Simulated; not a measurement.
A trial form of GaSb3

Computed with an electronic-structure code, DFT PBE, scalar-relativistic, plane waves, PAW. Cutoff 420 eV, Gaussian smearing, Γ-centred meshes. Cell and atoms relax first on a coarse mesh, the cell is then made exact in the group found at 0.06 to 0.08 Å, and last on a converged mesh; the steps can't lower the symmetry of their start. No spin polarisation.

The cell of GaSb3 is invented: species swapped into a database cell of Sn3Pb (Pmmm, No. 47), with Sb on the Sn sites and Ga on the Pb sites. The dimensions are guesses.

```
Ga Sb
1.0
     3.07326    0.00000    0.00000
     0.00000    3.17366    0.00000
     0.00000    0.00000   11.40332
Ga Sb
1 3
Cartesian
  0.0000 0.0000 0.0000
  0.0000 1.5868 2.9197
  0.0000 0.0000 5.7017
  0.0000 1.5868 8.4836
```

Formation energies are uncorrected and refer to the elements' standard structures at the same level.

Problem. Where does the relaxation end?

Solution. The symmetry stays Pmmm (No. 47). The volume per atom shrinks by 2.4 %, from 27.8 to 27.1 Å³. The shortest distance goes from 3.07 Å (Ga–Ga and Sb–Sb) to 3.03 Å (Ga–Ga and Sb–Sb). Conventional cell: a = 3.032 Å, b = 3.195 Å, c = 11.210 Å. Ga has 4 Ga at 3.03–3.20 Å and 4 Sb at 3.09 Å; around Sb on a site of symmetry mm2 lie 6 Sb at 3.03–3.36 Å and 2 Ga at 3.09 Å; around Sb on a site of symmetry mmm lie 8 Sb at 3.03–3.36 Å.

Space group Pmmm (No. 47). a = 3.032 Å, b = 3.195 Å, c = 11.210 Å, α = 90.00°, β = 90.00°, γ = 90.00°
| atom | site | symmetry | x | y | z |
| --- | --- | --- | --- | --- | --- |
| Ga | 1a | mmm | 0.0000 | 0.0000 | 0.0000 |
| Sb | 2r | mm2 | 0.0000 | 0.5000 | 0.2359 |
| Sb | 1c | mmm | 0.0000 | 0.0000 | 0.5000 |

Problem. How does it come out in energy, and is it a metal?

Solution. The formation energy is +0.15 eV/atom and the gap on the 12×10×4 mesh of the 4-atom cell is 0 eV (a metal).

It can't be a ground state, since the elements alone are lower.

The last run used Gaussian smearing of 0.10 eV. These runs have no spin–orbit coupling, which can matter for Sb. Symmetry constrained the relaxation, so the result can be a saddle point. Another cell of the same search, in Im-3m, lies 80 meV/atom lower, so this cell isn't the stable form at this level.

Time and hardware: 3 of the runs behind this (PBE cell relaxation; inputs of 4 atoms) took 26 s to 3.6 min of wall time each, on one thread of Arm Neoverse V2. Launch command: `dft run input.yaml --threads 1 --pin off --max-ram 2560MiB --backend cpu --events-out ev --progress --plain --runs-dir out`. The hosts were shared, so the times are rough. The program was a development build.
